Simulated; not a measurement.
Te started on a F site in rocksalt NaF, 64 atoms, charge 0

All numbers come from an electronic-structure code (PAW, plane waves, no spin–orbit coupling) at the single k point (¼, ¼, ¼) without its symmetry partners. The atoms were relaxed with PBEsol in a fixed cell; other functionals are single points on those atoms unless said otherwise. The valence top and gap of the host come from its small cell on a dense mesh, with the band extrema sought between the mesh points, lined up by the mean potential, PBEsol gap 6.20 eV, HSE06 (atoms relaxed with HSE06) gap 8.50 eV.

Cell: a = 9.260 Å, b = 9.260 Å, c = 9.260 Å, α = 90.00°, β = 90.00°, γ = 90.00°.

Nearest atoms after relaxation, from the placed atom (for vacancies from the middle of the vacant sites): Na at 2.63 Å, Na at 2.63 Å, Na at 2.63 Å, Na at 2.63 Å, Na at 2.63 Å, Na at 2.63 Å, F at 3.29 Å, F at 3.29 Å.

Chemical potentials μ are those of reference phases of the elements at zero temperature by the same functional (the usual solids, diamond for C, grey Sn, and the molecules H2, N2, O2, F2, Cl2, Br2 and S8).

```csv
functional,E(defect) − E(host) − Σ nμ + q·E_VBM (eV),monopole (eV),alignment (eV),formation energy at E_F = VBM (eV),moment (μB),"wall time, shared host"
PBEsol,9.03,0.00,0.00,9.03,1.0,9.7 s on NVIDIA GB200 (relaxation)
```

Q: Estimate the formation energy and moment that HSE06 (atoms relaxed with HSE06) gives on these atoms.

A: 9.21 eV at E_F = VBM, moment 1.0 μB.

HSE06 (atoms relaxed with HSE06) one-electron levels near the gap (the ten most localised at most), from the host's valence top:

```
level (eV)  spin  filling  atoms sharing it  element of the atom with most weight
      0.06    up     1.00              17.0                                     F
      0.09    up     1.00              16.2                                     F
      0.09    up     1.00              18.8                                     F
      0.11  down     1.00              18.2                                     F
      3.06    up     1.00               2.5                                    Te
      3.70    up     1.00               2.5                                    Te
      3.70    up     1.00               2.5                                    Te
      3.98  down     1.00               2.5                                    Te
      3.98  down     1.00               2.5                                    Te
      5.64  down     0.00               2.5                                    Te
```

PBEsol tends to spread a hole over several anions where a hybrid would trap it on one, and single points on PBEsol atoms lack that distortion.

All elements are taken at their own reference at once; growth conditions shift these energies, within the limits that competing phases set.

One k point and a cell of this size can leave errors of several tenths of an eV in such numbers.
